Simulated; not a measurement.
MnN: relaxation of cell and atoms

Method: DFT, PBE, PAW with the program's default frozen-core files, scalar-relativistic.

Command: `dft run input.yaml --threads 1 --pin off --max-ram 3072MiB --backend cpu --events-out ev --progress --plain --runs-dir out` The run took about 22 s on 1 thread of a shared machine.

```yaml
crystal:
  lattice:
    - [0.0, 2.2322827293, 2.2322827293]
    - [2.2322827293, 0.0, 2.2322827293]
    - [2.2322827293, 2.2322827293, 0.0]
  atoms:
    - { symbol: Mn, position: [0.0, 0.0, 0.0], spin: 4.0 }
    - { symbol: "N", position: [0.5, 0.5, 0.5] }
magnetization:
  spin_polarized: true
kpoints:
  mp_grid: { grid: [14, 14, 14] }
scf:
  occupations: { method: fermi_dirac, width: 0.05 }
hamiltonian:
  xc: pbe
  pseudopotentials: { kind: paw }
output:
  forces: true
  stress: true
  write_density: true
  write_potential: true
  elf: true
  volumetric_format: npy
relax:
  f_tol: 0.005
  max_steps: 80
  cell: {}
```

The run is spin-polarised from parallel moments and ends with 2.82 μB in the cell; other orders may lie lower.

The cell is built from the rocksalt type as a first guess.

The cutoff is 420 eV; energies and pressures of the walk include the program's estimate of the Pulay term.

Each frame lists the cell vectors (Å), then Cartesian positions (Å); symmetry keeps all forces zero. Free energies count from the first step, -4282.7584 eV.

The walk took 9 evaluations in all; steps that aren't listed are left out.

Step 1: E = 0.0 meV, P = -26.04 GPa

```
cell 0.0000 2.2323 2.2323 2.2323 0.0000 2.2323 2.2323 2.2323 0.0000
Mn    0.0000    0.0000    0.0000
N     2.2323    2.2323    2.2323
```

Step 2: E = -362.0 meV, P = -15.48 GPa

```
cell 0.0000 2.1392 2.1392 2.1392 0.0000 2.1392 2.1392 2.1392 0.0000
Mn    0.0000    0.0000    0.0000
N     2.1392    2.1392    2.1392
```

Step 3: E = -464.3 meV, P = 7.43 GPa

```
cell 0.0000 2.0304 2.0304 2.0304 0.0000 2.0304 2.0304 2.0304 0.0000
Mn    0.0000    0.0000    0.0000
N     2.0304    2.0304    2.0304
```

Step 4: E = -473.8 meV, P = -1.67 GPa

```
cell 0.0000 2.0632 2.0632 2.0632 0.0000 2.0632 2.0632 2.0632 0.0000
Mn    0.0000    0.0000    0.0000
N     2.0632    2.0632    2.0632
```

Step 5: E = -475.4 meV, P = -0.24 GPa

```
cell 0.0000 2.0565 2.0565 2.0565 0.0000 2.0565 2.0565 2.0565 0.0000
Mn    0.0000    0.0000    0.0000
N     2.0565    2.0565    2.0565
```

Step 6: E = -475.5 meV, P = 0.00 GPa

```
cell 0.0000 2.0554 2.0554 2.0554 0.0000 2.0554 2.0554 2.0554 0.0000
Mn    0.0000    0.0000    0.0000
N     2.0554    2.0554    2.0554
```

Step 7: E = -469.2 meV, P = -0.50 GPa (the cell of the step before, solved again on a basis chosen afresh, hence the jump)

(1) How does the relaxation end?

## Answers

(1) It converges, with a = 4.107 Å, b = 4.107 Å, c = 4.107 Å, α = 90.00°, β = 90.00°, γ = 90.00° (conventional cell, space group Fm-3m). The last solve (on a basis chosen afresh for the final cell, so its energy is not quite comparable) gives E = -469.3 meV, P = 0.00 GPa:
```
cell 0.0000 2.0534 2.0534 2.0534 0.0000 2.0534 2.0534 2.0534 0.0000
Mn    0.0000    0.0000    0.0000
N     2.0534    2.0534    2.0534
```
